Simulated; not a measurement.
**Structure search for HfSn₂Se₆**

All numbers below come from DFT PBE, scalar-relativistic, plane waves, PAW. All cells share a 420 eV cutoff and Γ-centred k meshes spaced at most about 0.3 Å⁻¹ (2π included). No spin polarisation.

The zero of energy is the elements' standard structures at the same level; no fitted shifts are applied. The references include grey tin.

Temperature and zero-point effects are left out. Larger cells and other orderings weren't all tried, so the list isn't exhaustive. No dispersion correction is applied, so the spacing and binding between layers, chains or molecules are poorly described (P-3m1, R-3, P-31m), and this can change margins and order among such cells. These runs have no spin–orbit coupling, which can matter for Hf. Kohn–Sham gaps at this level usually fall short of measured ones. The reference form of Se is held partly by dispersion forces, which this level lacks.

Invented guesses were relaxed alike, and ends that match in structure were merged. ΔE counts from the first row. Coordination counts Se atoms around Hf and Sn (those within 1.25 times the shortest such distance or 1.15 times the sum of covalent radii). The ends were matched against large subsets of the Crystallography Open Database and the Materials Project, so a missing match doesn't prove that a structure is unreported.

```json
{"#": "1", "reached from": "Hf and Sn ordered on cadmium iodide sites", "type and space group": "P-3m1 (No. 164)", "atoms": "9", "Å³/atom": "30.0", "coordination": "Hf 6, Sn 6", "ΔE (meV/atom)": "0", "gap on mesh (eV)": "0.45", "in databases": "no match"}
{"#": "2", "reached from": "Hf and Sn ordered on cadmium iodide sites", "type and space group": "R-3 (No. 148)", "atoms": "9", "Å³/atom": "30.9", "coordination": "Hf 6, Sn 6", "ΔE (meV/atom)": "60", "gap on mesh (eV)": "0.35", "in databases": "no match"}
{"#": "3", "reached from": "Hf and Sn ordered on cadmium iodide sites", "type and space group": "P-31m (No. 162)", "atoms": "9", "Å³/atom": "30.5", "coordination": "Hf 6, Sn 6", "ΔE (meV/atom)": "60", "gap on mesh (eV)": "0.34", "in databases": "no match"}
```

The lowest: Space group P-3m1 (No. 164), trigonal, a = 3.838 Å, c = 21.152 Å. Around Hf lie 6 Se at 2.70 Å; around Sn lie 6 Se at 2.74 Å; Se on its first site has 3 Hf at 2.70 Å; Se on its second site has 3 Sn at 2.74 Å; Se on its third site has 3 Sn at 2.74 Å. Its energy over the elements is −0.672 eV/atom. A negative formation energy is needed for stability but isn't enough: competing phases decide. An observed structure of this formula, if there is one, may be missing.

```
CELL_PARAMETERS angstrom
3.83760 0.00000 0.00000
-1.91880 3.32346 0.00000
0.00000 0.00000 21.15223
ATOMIC_POSITIONS crystal
Hf 0.00000 0.00000 0.00000
Sn 0.00000 0.00000 0.33283
Sn 0.00000 0.00000 0.66717
Se 0.33333 0.66667 0.07317
Se 0.33333 0.66667 0.40874
Se 0.33333 0.66667 0.74308
Se 0.66667 0.33333 0.25692
Se 0.66667 0.33333 0.59126
Se 0.66667 0.33333 0.92683
```

The second: Space group R-3 (No. 148), trigonal, a = 6.687 Å, c = 21.554 Å. Hf has 6 Se at 2.72 Å; around Sn lie 6 Se at 2.74 Å; Se has 1 Hf at 2.72 Å and 2 Sn at 2.74 Å. Counting Se atoms around Hf and Sn, the first and the second both have Hf 6, Sn 6. Shaken at random and relaxed again, row 1 came back. Cells without such a test can be saddle points. Some candidate types were left out of the draw beforehand, so a known form may be missing.
